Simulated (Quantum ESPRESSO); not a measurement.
# TePb (Fm-3m): modes at Γ and the response to a field, part 2 of 5

Which modes does TePb (Fm-3m) have at the zone centre?

Quantum ESPRESSO 7.5; DFT PBE, scalar-relativistic, plane waves, GBRV ultrasoft pseudopotentials.

So far. Step 2 (A first look): A gap of 0.71 eV opens on this mesh, so the crystal is taken as an insulator; the start stands at 2.0 GPa. Step 4 (Self-consistent run for the response): The cell stands at -0.018 GPa, close enough for phonons.

**5. Zone-centre response**

At q = 0 one unit cell holds all displacements; symmetry groups them into irreducible representations that are solved one by one. The response to a field gives ε∞ and the Born charges, which polar modes need.

ph.in

```
phonons
&INPUTPH
  prefix = 'x'
  outdir = './tmp'
  fildyn = 'g.dyn'
  tr2_ph = 1.0d-18
  epsil  = .true.
/
0.000000000000 0.000000000000 0.000000000000
```

Run with:

```
OMP_NUM_THREADS=1 mpirun -n 4 ph.x -nk 4 -in ph.in > ph.out
```

Log:

```text
[banners, grids, parts of the stress and lines that vanish by symmetry left out]
[banner, memory and clock lines left out]
Program PHONON v.7.5

     ./tmp/x.save/

     IMPORTANT: XC functional enforced from input :
     Exchange-correlation= PBE
                           (   1   4   3   4   0   0   0)
     Any further DFT definition will be discarded
     Please, verify this is what you really want

     G-vector sticks info

     negative rho (up, down):  1.558E-02 0.000E+00
     Reading collected, re-writing distributed wavefunctions in ./tmp/

     Number and degeneracy of irreps per q-point
       N         xq(1)         xq(2)         xq(3)   N irreps
       1   0.000000000   0.000000000   0.000000000       2
        3   3

     Calculation of q =    0.0000000   0.0000000   0.0000000

     phonons

     bravais-lattice index     =            0
     lattice parameter (alat)  =       8.7692  a.u.
     unit-cell volume          =     476.8236 (a.u.)^3
     number of atoms/cell      =            2
     number of atomic types    =            2
     kinetic-energy cut-off    =      50.0000  Ry
     charge density cut-off    =     400.0000  Ry
     convergence threshold     =      1.0E-18
     beta                      =       0.7000
     number of iterations used =            4
     Exchange-correlation= PBE
                           (   1   4   3   4   0   0   0)

     celldm(1)=    8.76915  celldm(2)=    0.00000  celldm(3)=    0.00000
     celldm(4)=    0.00000  celldm(5)=    0.00000  celldm(6)=    0.00000

     crystal axes: (cart. coord. in units of alat)
               a(1) = ( -0.7071  0.0000  0.7071 )
               a(2) = (  0.0000  0.7071  0.7071 )
               a(3) = ( -0.7071  0.7071  0.0000 )

     reciprocal axes: (cart. coord. in units 2 pi/alat)
               b(1) = ( -0.7071 -0.7071  0.7071 )
               b(2) = (  0.7071  0.7071  0.7071 )
               b(3) = ( -0.7071  0.7071 -0.7071 )

     Atoms inside the unit cell:

     Cartesian axes

     site n.  atom      mass           positions (alat units)
        1  Te    127.6000   tau(    1) = (   -0.70711    0.70711    0.70711  )
        2  Pb    207.2000   tau(    2) = (    0.00000    0.00000    0.00000  )

     Computing dynamical matrix for
                    q = (   0.0000000   0.0000000   0.0000000 )

     49 Sym.Ops. (with q -> -q+G )

     G cutoff =  779.1399  (  64431 G-vectors)     FFT grid: ( 60, 60, 60)
     G cutoff =  389.5699  (  22899 G-vectors)  smooth grid: ( 40, 40, 40)
     number of k points=    29
                       cart. coord. in units 2pi/alat
        k(    1) = (   0.0000000   0.0000000   0.0000000), wk =   0.0039062
        k(    2) = (  -0.0883883   0.0883883  -0.0883883), wk =   0.0312500
        k(    3) = (  -0.1767767   0.1767767  -0.1767767), wk =   0.0312500
        [... further k-points left out ...]

     PseudoPot. # 1 for Te read from file:
     ./pseudo/Te.upf
     Pseudo is Ultrasoft + core correction, Zval =  6.0
     Using radial grid of  891 points,  5 beta functions with:
                l(1) =   0
                l(2) =   0
                l(3) =   1
                l(4) =   1
                l(5) =   2
     Q(r) pseudized with  6 coefficients,  rinner =    1.800   1.800   1.800
                                                       1.800   1.800

     PseudoPot. # 2 for Pb read from file:
     ./pseudo/Pb.upf
     Pseudo is Ultrasoft + core correction, Zval = 14.0
     Using radial grid of  899 points,  6 beta functions with:
                l(1) =   0
                l(2) =   0
                l(3) =   1
                l(4) =   1
                l(5) =   2
                l(6) =   2
     Q(r) pseudized with  6 coefficients,  rinner =    1.000   1.000   1.000
                                                       1.000   1.000

     Mode symmetry, O_h (m-3m)  point group:

     Electric field:
     Dielectric constant
     Born effective charges as d Force / d E

     Atomic displacements:
     There are    2 irreducible representations

     Representation     1      3 modes -  To be done

     Representation     2      3 modes -  To be done

     Alpha used in Ewald sum =   2.8000

     negative rho (up, down):  1.558E-02 0.000E+00

     Electric Fields Calculation

      iter #   1   av.it.:   7.7
      thresh= 1.000E-02 alpha_mix =  0.700 |ddv_scf|^2 =  1.363E-07

      iter #   2   av.it.:  15.8
      thresh= 3.692E-05 alpha_mix =  0.700 |ddv_scf|^2 =  1.352E-08

      iter #   3   av.it.:  16.3
      thresh= 1.163E-05 alpha_mix =  0.700 |ddv_scf|^2 =  1.633E-09

      iter #   4   av.it.:  16.1
      thresh= 4.041E-06 alpha_mix =  0.700 |ddv_scf|^2 =  2.138E-10

      iter #   5   av.it.:  15.8
      thresh= 1.462E-06 alpha_mix =  0.700 |ddv_scf|^2 =  6.578E-13

      iter #   6   av.it.:  16.1
      thresh= 8.111E-08 alpha_mix =  0.700 |ddv_scf|^2 =  3.615E-15

      iter #   7   av.it.:  16.0
      thresh= 6.013E-09 alpha_mix =  0.700 |ddv_scf|^2 =  2.660E-16

      iter #   8   av.it.:  15.9
      thresh= 1.631E-09 alpha_mix =  0.700 |ddv_scf|^2 =  2.231E-18

      iter #   9   av.it.:  16.6
      thresh= 1.494E-10 alpha_mix =  0.700 |ddv_scf|^2 =  2.692E-20

     End of electric fields calculation

          Dielectric constant in cartesian axis

          (      27.493730662       0.000000000       0.000000000 )
          (       0.000000000      27.493730662      -0.000000000 )
          (       0.000000000      -0.000000000      27.493730662 )

          Effective charges (d Force / dE) in cartesian axis without acoustic sum rule applied (asr)

           atom    1  Te    Mean Z*:       -5.74512
      Ex  (       -5.74512       -0.00000        0.00000 )
      Ey  (       -0.00000       -5.74512        0.00000 )
      Ez  (       -0.00000        0.00000       -5.74512 )
           atom    2  Pb    Mean Z*:        5.72424
      Ex  (        5.72424        0.00000        0.00000 )
      Ey  (        0.00000        5.72424        0.00000 )
      Ez  (       -0.00000       -0.00000        5.72424 )

          Effective charges Sum: Mean:       -0.02088
             -0.02088        0.00000       -0.00000
              0.00000       -0.02088        0.00000
              0.00000        0.00000       -0.02088

          Effective charges (d Force / dE) in cartesian axis with asr applied:
           atom    1  Te    Mean Z*:       -5.73468
      E*x (       -5.73468       -0.00000        0.00000 )
      E*y (       -0.00000       -5.73468        0.00000 )
      E*z (        0.00000        0.00000       -5.73468 )
           atom    2  Pb    Mean Z*:        5.73468
      E*x (        5.73468        0.00000       -0.00000 )
      E*y (        0.00000        5.73468       -0.00000 )
      E*z (       -0.00000       -0.00000        5.73468 )

     Representation #   1 modes #   1   2   3

     Self-consistent Calculation

      iter #   1   av.it.:   8.4
      thresh= 1.000E-02 alpha_mix =  0.700 |ddv_scf|^2 =  6.178E-07

      iter #   2   av.it.:  17.4
      thresh= 7.860E-05 alpha_mix =  0.700 |ddv_scf|^2 =  2.259E-07

      iter #   3   av.it.:  16.8
      thresh= 4.753E-05 alpha_mix =  0.700 |ddv_scf|^2 =  1.633E-10

      iter #   4   av.it.:  17.6
      thresh= 1.278E-06 alpha_mix =  0.700 |ddv_scf|^2 =  1.001E-11

      iter #   5   av.it.:  17.6
      thresh= 3.165E-07 alpha_mix =  0.700 |ddv_scf|^2 =  8.608E-13

[...]
End of self-consistent calculation

     Convergence has been achieved

     Representation #   2 modes #   4   5   6

     Self-consistent Calculation

[...]
iter #   2   av.it.:  16.2
      thresh= 1.090E-05 alpha_mix =  0.700 |ddv_scf|^2 =  1.906E-09

      iter #   3   av.it.:  16.8
      thresh= 4.366E-06 alpha_mix =  0.700 |ddv_scf|^2 =  1.119E-10

      iter #   4   av.it.:  17.0
      thresh= 1.058E-06 alpha_mix =  0.700 |ddv_scf|^2 =  4.471E-12

      iter #   5   av.it.:  17.0
      thresh= 2.114E-07 alpha_mix =  0.700 |ddv_scf|^2 =  6.600E-14

      iter #   6   av.it.:  16.6
      thresh= 2.569E-08 alpha_mix =  0.700 |ddv_scf|^2 =  1.565E-15

      iter #   7   av.it.:  16.9
      thresh= 3.956E-09 alpha_mix =  0.700 |ddv_scf|^2 =  3.707E-17

      iter #   8   av.it.:  17.0
      thresh= 6.088E-10 alpha_mix =  0.700 |ddv_scf|^2 =  5.743E-19

     End of self-consistent calculation

     Convergence has been achieved

     Number of q in the star =    1
     List of q in the star:
          1   0.000000000   0.000000000   0.000000000

          Dielectric constant in cartesian axis

          (      27.493730662       0.000000000       0.000000000 )
          (       0.000000000      27.493730662      -0.000000000 )
          (       0.000000000      -0.000000000      27.493730662 )

          Effective charges (d Force / dE) in cartesian axis without acoustic sum rule applied (asr)

           atom    1  Te    Mean Z*:       -5.74512
      Ex  (       -5.74512       -0.00000        0.00000 )
      Ey  (       -0.00000       -5.74512        0.00000 )
      Ez  (       -0.00000        0.00000       -5.74512 )
           atom    2  Pb    Mean Z*:        5.72424
      Ex  (        5.72424        0.00000        0.00000 )
      Ey  (        0.00000        5.72424        0.00000 )
      Ez  (       -0.00000       -0.00000        5.72424 )

          Effective charges Sum: Mean:       -0.02088
             -0.02088        0.00000       -0.00000
              0.00000       -0.02088        0.00000
              0.00000        0.00000       -0.02088

          Effective charges (d Force / dE) in cartesian axis with asr applied:
           atom    1  Te    Mean Z*:       -5.73468
      E*x (       -5.73468       -0.00000        0.00000 )
      E*y (       -0.00000       -5.73468        0.00000 )
      E*z (        0.00000        0.00000       -5.73468 )
           atom    2  Pb    Mean Z*:        5.73468
      E*x (        5.73468        0.00000       -0.00000 )
      E*y (        0.00000        5.73468       -0.00000 )
      E*z (       -0.00000       -0.00000        5.73468 )

     Diagonalizing the dynamical matrix

     q = (    0.000000000   0.000000000   0.000000000 )

 **************************************************************************
     freq (    1) =      -0.023516 [THz] =      -0.784395 [cm-1]
     freq (    2) =      -0.023516 [THz] =      -0.784395 [cm-1]
     freq (    3) =      -0.023516 [THz] =      -0.784395 [cm-1]
     freq (    4) =       0.592017 [THz] =      19.747550 [cm-1]
     freq (    5) =       0.592017 [THz] =      19.747550 [cm-1]
     freq (    6) =       0.592017 [THz] =      19.747550 [cm-1]
 **************************************************************************

     Mode symmetry, O_h (m-3m)  point group:

     freq (   1-   3) =         -0.8  [cm-1]   --> T_1u G_15  G_4- I
     freq (   4-   6) =         19.7  [cm-1]   --> T_1u G_15  G_4- I
```

The job ended after 2.8 min (4 MPI ranks of Arm Neoverse V2, shared host; 11 min of CPU time).

Read from the output:

* miss of the charge sum rule: 0.02088 e
* largest acoustic frequency at the zone centre before the sum rule: -0.78 cm⁻¹
* highest optical zone-centre mode (no LO-TO term): 19.75 cm⁻¹
* lowest optical zone-centre mode: 19.75 cm⁻¹
* mean high-frequency dielectric constant: 27.49
* largest Born charge in size (third of the trace): 5.745 e

Born charge (rows field, columns displacement), before the sum rule (e), principal values of the symmetric part by kind of site:

| atom | atoms with these values | low | middle | high | mean |
| --- | --- | --- | --- | --- | --- |
| Te1 | 1 | -5.75 | -5.75 | -5.75 | -5.75 |
| Pb2 | 1 | 5.72 | 5.72 | 5.72 | 5.72 |

In full for Pb2:

```
5.72 0.00 0.00
0.00 5.72 0.00
0.00 0.00 5.72
```

High-frequency dielectric tensor:

```
27.49  0.00  0.00
 0.00 27.49  0.00
 0.00  0.00 27.49
```

The acoustic modes at Γ come out as far as 0.8 cm⁻¹ from zero, where they should vanish, a small numerical error; the Born charges miss their sum rule by 0.021 e, which is fair.

**6. Zone-centre analysis**

A rigid shift of the crystal must cost nothing, but grids and finite bases break this; the acoustic sum rule is imposed before the matrix is diagonalised again. With Born charges the intensities follow, and the static dielectric tensor.

dynmat.in

```
&INPUT
  fildyn = 'g.dyn'
  asr    = 'simple'
  fileig = 'dynmat.eig'
  lperm  = .true.
/
```

Run with:

```
dynmat.x -in dynmat.in > dynmat.out
```

Log:

```text
[banner, memory and clock lines left out]
Program DYNMAT v.7.5

     Reading Dynamical Matrix from file g.dyn
     ...Force constants read
     ...epsilon and Z* read
     A direction for q was not specified:TO-LO splitting will be absent

     Polarizability (A^3 units)
     multiply by 0.101717 for Clausius-Mossotti correction
       148.968496    0.000000    0.000000
         0.000000  148.968496   -0.000000
         0.000000   -0.000000  148.968496

     IR activities are in (D/A)^2/amu units

# mode   [cm-1]    [THz]      IR
    1     -0.00   -0.0000    0.0000
    2      0.00    0.0000    0.0000
    3      0.00    0.0000    0.0000
    4     19.77    0.5927    9.6080
    5     19.77    0.5927    9.6080
    6     19.77    0.5927    9.6080

Electronic dielectric permittivity tensor (relative, adimensional)
        27.493731    0.000000    0.000000
         0.000000   27.493731   -0.000000
         0.000000   -0.000000   27.493731

 ... with zone-center polar mode contributions
       769.543624    0.000000    0.000000
         0.000000  769.543624    0.000000
         0.000000    0.000000  769.543624
```

Elapsed: 0.51 s, on 1 thread.

Numbers from this step:

| Quantity | Value |
| --- | --- |
| highest optical zone-centre mode (no LO-TO term) | 19.77 cm⁻¹ |
| lowest optical zone-centre mode | 19.77 cm⁻¹ |
| mean static dielectric constant | 769.5 |

Unit eigenvectors of the mass-weighted matrix after the sum rule; no LO-TO term. Modes at Γ, with each element's share of the kinetic energy:

| mode | frequency (cm⁻¹) | symmetry | Te % | Pb % |
| --- | --- | --- | --- | --- |
| 1 | 0.0 | acoustic | 38 | 62 |
| 2 | 0.0 | acoustic | 38 | 62 |
| 3 | 0.0 | acoustic | 38 | 62 |
| 4 | 19.8 | T1u | 62 | 38 |
| 5 | 19.8 | T1u | 62 | 38 |
| 6 | 19.8 | T1u | 62 | 38 |

Displacements in mode 5 (19.8 cm⁻¹), the largest set to 1:
```
Te1  0.00  0.00  1.00
Pb2  0.00  0.00 -0.62
```

Degenerate modes summed, no LO-TO term. Infrared lines, with heights relative to the strongest:

| position (cm⁻¹) | lines merged | label | IR intensity, relative |
| --- | --- | --- | --- |
| 20 | 3 | T1u | 100 |

Static dielectric tensor (ions relaxed, fixed cell):

```
769.5   0.0   0.0
  0.0 769.5   0.0
  0.0   0.0 769.5
```

The rule moves no optical mode by more than 0.1 cm⁻¹.

[end of part 2 of 5]

[Host names and launcher messages were left out of these logs when they were recorded.]

[Logs are printed without paths, hosts, clocks, repeated set-up lines and the standing remarks that a program may print on its own settings, such as how far it seeks lower states.]

[Hosts, paths, dates, database ids (printed as entryN), source tags and the programs' standing remarks are cut or masked in the printed files.]
